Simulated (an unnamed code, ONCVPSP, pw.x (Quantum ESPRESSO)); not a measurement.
# Equation-of-state test of one ONCV potential (cobalt)

Co, optimised norm-conserving Vanderbilt (ONCV), made with ONCVPSP 4.0.1.1 (patched build) (PBEsol, scalar-relativistic). Core [Ne], reference 3s2 3p6 3d7 4s2. Waves: 3s+4s: rc 1.35 bohr, ncon 3, nbas 7, qcut 6.7 1/bohr, 3 projectors, debl 2.6 Ha; 3p: rc 1.30 bohr, ncon 4, nbas 8, qcut 12.2 1/bohr, 3 projectors, debl 2.5 Ha; 3d: rc 1.45 bohr, ncon 5, nbas 10, qcut 12.6 1/bohr, 2 projectors, debl 3.1 Ha. Local part: polynomial inside 1.15 bohr (lpopt 1, dvloc0 4 Ha). Core correction: Teter function, parameters optimised by the program.

Atomic tests: cutoffs needed: 58 Ha and 65 Ha (the cutoffs (Ha) at which the residual kinetic energy of the hardest occupied pseudo-wave falls to 1 and 0.1 mHa per electron); ghost test: no bound ghost flagged; no localised positive-energy state flagged; largest excitation error: +3.1 meV (all-electron minus pseudo) for 3s2 3p6 3d6 4s0, out of 4 test configurations.

Crystal test: fcc Co in pw.x 7.5, no spin, 16³ k-points, Fermi–Dirac smearing 0.01 Ry, cutoffs 155/620 Ry. The reference is all-electron LAPW (unnamed code) with the same functional, mesh and smearing; V0 and B0 come from Birch–Murnaghan fits to the pressures at five volumes. Errors are pseudo minus all-electron; Δ is the rms difference of the E(V) curves that follow from these fits, minima aligned, over ±6 % about the mean V0. Mesh and smearing are coarse, so the numbers serve the comparison and aren't converged zero-temperature values; the lattice is a test structure that the element need not adopt. Spin polarisation and strong correlation are left out, which matters for this element.

```json
{"V (Å³/atom)": "9.445", "P all-electron (GPa)": "15.85", "P pseudo (GPa)": "16.65"}
{"V (Å³/atom)": "9.693", "P all-electron (GPa)": "7.14", "P pseudo (GPa)": "7.89"}
{"V (Å³/atom)": "9.942", "P all-electron (GPa)": "-0.40", "P pseudo (GPa)": "0.32"}
{"V (Å³/atom)": "10.191", "P all-electron (GPa)": "-6.93", "P pseudo (GPa)": "-6.24"}
{"V (Å³/atom)": "10.439", "P all-electron (GPa)": "-12.57", "P pseudo (GPa)": "-11.92"}
```

All-electron: a0 = 3.412 Å (V0 = 9.93 Å³/atom), B0 = 282.2 GPa.

Pseudopotential: mean pressure error (GPa): +0.72; a0 (Å): 3.415; a0 error (%): +0.08; B0 error (%): -0.7; Δ (meV/atom): 1.6.

Question: At the middle volume, how do free energy and pressure move when the wave cutoff is lowered (ecutrho kept at four times it)?

Answer:

```json
{"cutoff (Ry)": "70", "shift of F (meV/atom)": "+17227.6", "shift of P (GPa)": "-943.33"}
{"cutoff (Ry)": "93", "shift of F (meV/atom)": "+2474.6", "shift of P (GPa)": "-246.22"}
{"cutoff (Ry)": "124", "shift of F (meV/atom)": "+56.5", "shift of P (GPa)": "-11.31"}
```

The run at the middle volume (145 k-points, 8 iterations) took about 38 s on one core of a shared host (Intel(R) Xeon(R) 6975P-C, 192 threads, 1512 GiB, load 45).
